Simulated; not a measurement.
## Z2 indices of CsPbF3, calculated with an electronic-structure code

Space group Pm-3m (No. 221), 5 atoms in the cell of the first input below: a = 4.775 Å, b = 4.775 Å, c = 4.775 Å, α = 90.00°, β = 90.00°, γ = 90.00°.

The volume is a measured one, shape and positions are a prototype's, taken without relaxation (pressure 1.2 GPa with this functional, without spin–orbit coupling). Functional: PBEsol.

Input:

```yaml
crystal:
  lattice:
    - [4.7748028573, 0.0, 0.0]
    - [0.0, 4.7748028573, 0.0]
    - [0.0, 0.0, 4.7748028573]
  atoms:
    - { symbol: Cs, position: [0.0, 0.0, 0.0] }
    - { symbol: Pb, position: [0.5, 0.5, 0.5] }
    - { symbol: F, position: [0.0, 0.5, 0.5] }
    - { symbol: F, position: [0.5, 0.5, 0.0] }
    - { symbol: F, position: [0.5, 0.0, 0.5] }
basis:
  ecutwfc: 420
  ecutrho_ratio: 4
kpoints:
  mp_grid: { grid: [4, 4, 4] }
hamiltonian:
  xc: pbesol
scf:
  occupations: { method: gaussian, width: 0.05 }
output:
  forces: true
  stress: true
  eigenvalues: true
  populations: true
  topological_invariants: true
magnetization:
  noncollinear: true
  spin_orbit: true
```

```bash
dft run input.yaml --threads 8 --pin off --max-ram 15360MiB --backend cpu --events-out ev --progress --plain --runs-dir out
```

Time: 14 s on 8 threads of Arm Neoverse V1, on a shared host, peak memory 1.1 GiB.

Without spin–orbit coupling the gap on a 6×6×6 mesh is 2.50 eV. With it, in a separate run (self-consistent on 6×6×6, bands on 8×8×8), a gap of 1.43 eV parts the filled from the empty bands (a gap on a mesh is an upper bound, as the edges may lie between its points, so gaps on unlike meshes don't measure the coupling's effect alone). The indices are those of the lowest 44 bands, and their direct separation from the next band is open.

Odd-parity bands among them at the eight time-reversal-invariant momenta (inversion centre at 0.000 0.000 0.000):

```tsv
k	odd bands
0.0 0.0 0.0	24
0.0 0.0 0.5	28
0.0 0.5 0.0	28
0.0 0.5 0.5	16
0.5 0.0 0.0	28
0.5 0.0 0.5	16
0.5 0.5 0.0	16
0.5 0.5 0.5	36
```

Task: What are the Z2 indices by the rule of Fu and Kane?

Result: Each Kramers pair counts once, so δ = (−1)^(odd bands / 2): +, +, +, +, +, +, +, +. The product of all eight gives ν0, the products over the planes k_i = 1/2 the weak indices: (0;000). The Wilson-loop planes give (0;000).

Task: The cell is scaled in volume by 0.96 and 1.05 with the atoms carried along. Do the indices change?

Result: No.

```csv
volume ratio,pressure with spin–orbit coupling (GPa),smallest direct separation sampled (eV),at k,separation,Z2
0.96,3.4,1.241,-0.50 -0.50 -0.50,open,(0;000)
1.00,1.1,1.425,-0.50 -0.50 -0.50,open,(0;000)
1.05,-1.1,1.620,-0.50 -0.50 -0.50,open,(0;000)
```

Caveats: Kohn–Sham gaps are too small; Z2 indices don't see topology that rests on crystal symmetry, and an even number of inversions cancels.

CsPbF3 is a trivial insulator in the Z2 sense at all three volumes, with parity products and Wilson loops in agreement. The smallest sampled direct separation stays at the zone corner and shrinks steadily on compression, from 1.620 to 1.241 eV. This is the usual behaviour of cubic lead halide perovskites. The valence edge there is an antibonding mix of Pb 6s and halide p states, which shorter Pb–F contacts push up, while the conduction edge is mainly Pb 6p and responds less. Spin–orbit coupling splits the 6p states and lowers the j = 1/2 pair towards the valence band, but not far enough to exchange the two edges.

Because the zone corner is a single time-reversal-invariant momentum, one s–p inversion there would switch the strong index. Compression therefore leads towards a topological phase, though the sampled range stops well short of it. The uniform scaling doesn't test octahedral tilts or off-centre Pb displacements, which would alter the same Pb–F overlap.
